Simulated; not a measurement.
## ⁷³Ge quadrupole couplings of several crystals

Level of theory: DFT, r2SCAN, plane waves and PAW, scalar-relativistic, 500 eV cutoff. Q(⁷³Ge) = -196.0 mb, I = 9/2. The cells come from the COD and the Materials Project (computed, not necessarily observed phases), with the atoms relaxed (PBE, cell held). Calculated pressures reach 3 GPa in size and forces 0.5 eV/Å in them. Spin–orbit coupling is left out.

Q: A calculated ⁷³Ge parameter set reads: |C_Q| = 13.1 MHz, η = 0.41. Which structure does it belong to?
A. Ge3N4, P6_3/m, 14 atoms in the cell run; Ge site: 4 N at 1.84–1.85 Å
B. Zn2GeO4, R-3, 42 atoms in the cell run; Ge site: 4 O at 1.77–1.78 Å
C. CaZnGe2O6, C2/c, 20 atoms in the cell run; Ge site: 4 O at 1.73–1.84 Å

A: A. Ge3N4 in P6_3/m gives |C_Q| = 13.1 MHz, η = 0.41; there Ge has 4 N at 1.84–1.85 Å. CaZnGe2O6 in C2/c gives |C_Q| = 51.8 MHz, η = 0.68; there Ge has 4 O at 1.73–1.84 Å. Zn2GeO4 in R-3 gives |C_Q| = 9.64 MHz, η = 0.55; there Ge has 4 O at 1.77–1.78 Å.

Run times: 3 timed runs behind this (inputs of 14 to 42 atoms) took 55 s to 3.2 min of wall time each, on one thread of Intel Xeon Platinum 8259CL (Skylake/Cascade Lake). The hosts were shared with other jobs. The program was a development build.
